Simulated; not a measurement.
Method: DFT PBE, scalar-relativistic, plane waves, PAW. Settings: cutoff 420 eV, Γ-centred meshes spaced at most about 0.3 Å⁻¹, and about 0.25 Å⁻¹ or finer for metals (2π included), Gaussian smearing. Spin is collinear in cells that carry moments; the others ran without spin or lost their moments.

Temperature and zero-point effects are left out.

Compare these two cells of Rb₂ZrH₄, each relaxed at this level.

1. (parallel moments up to 0.3 μB) Space group I4/mmm (No. 139), tetragonal, a = 4.159 Å, c = 15.303 Å. Rb has 4 H at 2.95 Å, 5 H at 3.14–3.20 Å and 4 Zr at 3.77 Å; Zr has 6 H at 2.08–2.10 Å and 8 Rb at 3.77 Å; H on a site of symmetry 4mm is surrounded by 1 Zr at 2.10 Å, 4 Rb at 2.95 Å, 4 H at 2.96 Å and 1 Rb at 3.20 Å; H on a site of symmetry mmm has 2 Zr at 2.08 Å, 8 H at 2.94–2.96 Å and 4 Rb at 3.14 Å.

2. (no moments) Space group R-3m (No. 166), trigonal, a = 3.711 Å, c = 34.970 Å. Rb has 3 H at 2.58 Å, 6 Rb at 3.71 Å, 4 H at 3.74–3.82 Å and 3 Zr at 4.06 Å; around Zr lie 2 H at 2.00 Å, 6 H at 2.16 Å, 6 Zr at 3.71 Å and 6 Rb at 4.06 Å; H on its first site is surrounded by 1 Zr at 2.00 Å and 3 Rb at 2.58 Å; around H on its second site lie 3 Zr at 2.16 Å and 3 H at 2.22 Å.

Question: Which form is favoured at zero pressure, and by what margin per atom?

Answer: Cell 2 is lower, by 30 meV/atom. Cell 1 has the K2NiF4 type, space group I4/mmm (No. 139), 18.9 Å³/atom and no gap on its mesh; cell 2 has space group R-3m (No. 166), 19.9 Å³/atom and no gap. Counting H atoms around Rb and Zr (those within 1.25 times the shortest such distance or 1.15 times the sum of covalent radii), cell 1 has Rb 9, Zr 6 and cell 2 has Rb 3, Zr 8. Their magnetic states differ too. The lower one is the more open, so pressure narrows the difference. Both come from invented guesses.

With hydrogen, zero-point motion can shift such differences by 10 meV/atom or more. The magnetic state reached may not be the lowest. Cells relaxed within their symmetry can be saddle points. Some candidate types were left out of the draw beforehand, so a known form may be missing.
